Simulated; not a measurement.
NaScSe2 as one 4-atom ordering (R-3m) on the rocksalt lattice at its r2SCAN geometry, run at 3 levels of theory. (Calculated; non-magnetic; the phase may be known or hypothetical.)

The LDA input:
```yaml
crystal:
  lattice:
    - [1.9633329252, 1.1335307929, 6.879320867]
    - [-1.9633329252, 1.1335307929, 6.879320867]
    - [0.0, -2.2670615857, 6.879320867]
  atoms:
    - { symbol: Na, position: [1.0, 0.0, 0.0] }
    - { symbol: Sc, position: [0.5, 0.5, 0.5] }
    - { symbol: Se, position: [0.2398781996, 0.2398781996, 0.2398781996] }
    - { symbol: Se, position: [0.7601218004, 0.7601218004, 0.7601218004] }
kpoints:
  mp_grid: { grid: [8, 8, 8] }
  band_path:
    path:
      - [0.0, 0.0, 0.0]
      - [0.5, 0.5, 0.5]
      - [0.8152330967, 0.1847669033, 0.5]
      - [0.5, -0.1847669033, 0.1847669033]
      - [0.5, 0.0, 0.0]
      - [0.3423834517, -0.3423834517, 0.0]
      - [0.6576165483, 0.0, 0.3423834517]
      - [0.5, 0.0, 0.5]
      - [0.0, 0.5, 0.5]
    npoints: 1
hamiltonian:
  xc: lda
scf:
  occupations: { method: fixed }
  n_extra_bands: 5
output:
  forces: true
  stress: true
  eigenvalues: true
```

Main results, then, where recorded, the levels near the gap in eV from the Fermi energy (columns number the bands from 0), one row a point of the path (Γ, T, H₂, H₀, L, S₀, S₂, F, F):
```
Crystal: 4 atoms, lattice volume = 91.860 Å³
Symmetry: 12 space group operations
Space group: R-3m (ITA 166)
```
```
Basis set: ecut = 420 eV, 1793 PW (Γ), FFT grids on a1−a3, a2−a3, a3
k-points: 65 of 512
SCF converged after 7 iterations
Free energy (F): -14328.569060 eV
Fermi energy:    6.949881 eV
--- Forces (eV/Å), atoms counted from 1 ---
  atom   1  Na      0.00000      0.00000      0.00000
  atom   2  Sc      0.00000      0.00000      0.00000
  atom   3  Se      0.00000      0.00000    -0.24593
  atom   4  Se      0.00000      0.00000      0.24593
--- Stress (GPa, compression-positive) ---
       -3.725647       0.000000       0.000000
        0.000000      -3.725647       0.000000
        0.000000       0.000000      -3.239260
  P = ⅓ Tr σ = -3.5635 GPa (-35.635 kbar)
```
```tsv
band_22	band_23	band_24	band_25	band_26	band_27	band_28
-1.750	-0.414	0.000	0.000	1.820	1.820	2.039
-1.708	-1.708	-0.104	-0.104	1.830	1.830	2.185
-2.877	-2.203	-1.700	-1.565	2.107	2.479	2.642
-2.877	-2.203	-1.700	-1.565	2.107	2.479	2.642
-2.242	-1.790	-1.735	-1.168	1.442	2.649	2.773
-3.049	-2.186	-1.723	-1.593	2.121	2.535	2.608
-3.049	-2.186	-1.723	-1.593	2.121	2.535	2.608
-1.665	-1.658	-1.468	-1.270	1.157	2.652	2.778
-1.665	-1.658	-1.468	-1.270	1.157	2.652	2.778
```

LDA gives an indirect gap of 1.16 eV, from Γ to F; the least direct gap is 1.82 eV at Γ.

PBE+SOC. Against the first input these blocks differ (the band path and keys that only write files left aside):
```yaml
hamiltonian:
  xc: pbe
scf:
  occupations: { method: fermi_dirac, width: 0.02 }
  n_extra_bands: 10
magnetization:
  noncollinear: true
  spin_orbit: true
```

```
Basis set: ecut = 420 eV, 1793 PW (Γ), FFT grids on a1−a2, a2, −a2+a3
k-points: 65 of 512
SCF converged after 10 iterations
Free energy (F): -14567.143377 eV
Fermi energy:    7.925630 eV
--- Forces (eV/Å), atoms counted from 1 ---
  atom   1  Na      0.00000      0.00000      0.00000
  atom   2  Sc      0.00000      0.00000      0.00000
  atom   3  Se      0.00000      0.00000      0.01774
  atom   4  Se      0.00000      0.00000    -0.01774
--- Stress (GPa, compression-positive) ---
        0.761054       0.000000       0.000000
        0.000000       0.761054       0.000000
        0.000000       0.000000       1.044731
  P = ⅓ Tr σ = 0.8556 GPa (8.556 kbar)
```
```tsv
band_44	band_45	band_46	band_47	band_48	band_49	band_50	band_51	band_52	band_53	band_54	band_55	band_56	band_57
-2.348	-2.348	-1.220	-1.220	-0.747	-0.747	-0.561	-0.561	1.230	1.230	1.231	1.231	1.465	1.465
-2.476	-2.476	-2.307	-2.307	-0.943	-0.943	-0.666	-0.666	1.239	1.239	1.240	1.240	1.608	1.608
-3.549	-3.549	-2.888	-2.888	-2.383	-2.383	-2.244	-2.244	1.526	1.526	1.893	1.893	2.053	2.053
-3.549	-3.549	-2.888	-2.888	-2.383	-2.383	-2.244	-2.244	1.526	1.526	1.893	1.893	2.053	2.053
-2.924	-2.924	-2.491	-2.491	-2.405	-2.405	-1.850	-1.850	0.852	0.852	2.058	2.058	2.188	2.188
-3.676	-3.676	-2.873	-2.873	-2.402	-2.402	-2.273	-2.273	1.540	1.540	1.947	1.947	2.020	2.020
-3.676	-3.676	-2.873	-2.873	-2.402	-2.402	-2.273	-2.273	1.540	1.540	1.947	1.947	2.020	2.020
-2.440	-2.440	-2.255	-2.255	-2.214	-2.214	-1.914	-1.914	0.573	0.573	2.061	2.061	2.193	2.193
-2.440	-2.440	-2.255	-2.255	-2.214	-2.214	-1.914	-1.914	0.573	0.573	2.061	2.061	2.193	2.193
```

The PBE+SOC gap is indirect, 1.13 eV (Γ to F), below the direct gap of 1.79 eV at Γ. With the atoms held, the mean pressure is +0.86 GPa (compression positive).

Q: In the first input these blocks are replaced (the band path and keys that only write files left aside):
```yaml
hamiltonian:
  xc: r2scan
```
What comes out?

A:
```
Basis set: ecut = 500 eV, 2329 PW (Γ), FFT grids on a1−a3, a2−a3, a3
k-points: 65 of 512
SCF converged after 7 iterations
Free energy (F): -14592.849850 eV
Fermi energy:    6.948442 eV
--- Forces (eV/Å), atoms counted from 1 ---
  atom   1  Na      0.00000      0.00000      0.00000
  atom   2  Sc      0.00000      0.00000      0.00000
  atom   3  Se      0.00000      0.00000    -0.00004
  atom   4  Se      0.00000      0.00000      0.00004
--- Stress (GPa, compression-positive) ---
       -0.003690       0.000000       0.000000
        0.000000      -0.003690       0.000000
        0.000000       0.000000      -0.001925
  P = ⅓ Tr σ = -0.0031 GPa (-0.031 kbar)
```
```tsv
band_22	band_23	band_24	band_25	band_26	band_27	band_28
-1.758	-0.403	0.000	0.000	2.307	2.307	2.574
-1.713	-1.713	-0.104	-0.104	2.315	2.315	2.738
-2.880	-2.204	-1.714	-1.579	2.630	3.001	3.150
-2.880	-2.204	-1.714	-1.579	2.630	3.001	3.150
-2.219	-1.784	-1.743	-1.200	1.933	3.155	3.303
-3.056	-2.190	-1.730	-1.612	2.645	3.058	3.113
-3.056	-2.190	-1.730	-1.612	2.645	3.058	3.113
-1.667	-1.657	-1.485	-1.299	1.652	3.159	3.309
-1.667	-1.657	-1.485	-1.299	1.652	3.159	3.309
```
With r2SCAN the valence top lies at Γ and the conduction bottom at F, 1.65 eV higher; the smallest vertical gap, at Γ, is 2.31 eV. The mean stress is close to zero (0.00 GPa).

Totals of different functionals, or with and without spin-orbit coupling, can't be compared.

Only the levels marked +SOC include spin-orbit coupling.

Timing: 6 timed runs behind this (inputs of 4 atoms) needed 5.7 to 70 s of wall time each (median 14 s), on 2 threads of Arm Neoverse V2. For example: LDA single point, 5.7 s; PBE band structure, 7.2 s; r2SCAN single point, 13 s; PBE relaxation, 15 s; r2SCAN relaxation, 70 s. Launch command: `dft run input.yaml --threads 2 --pin off --max-ram 2211MiB --backend cpu --events-out ev --progress --plain --runs-dir out`. Each time covers all that its run computed. The hosts were shared, so the times are rough. The program was a development build.
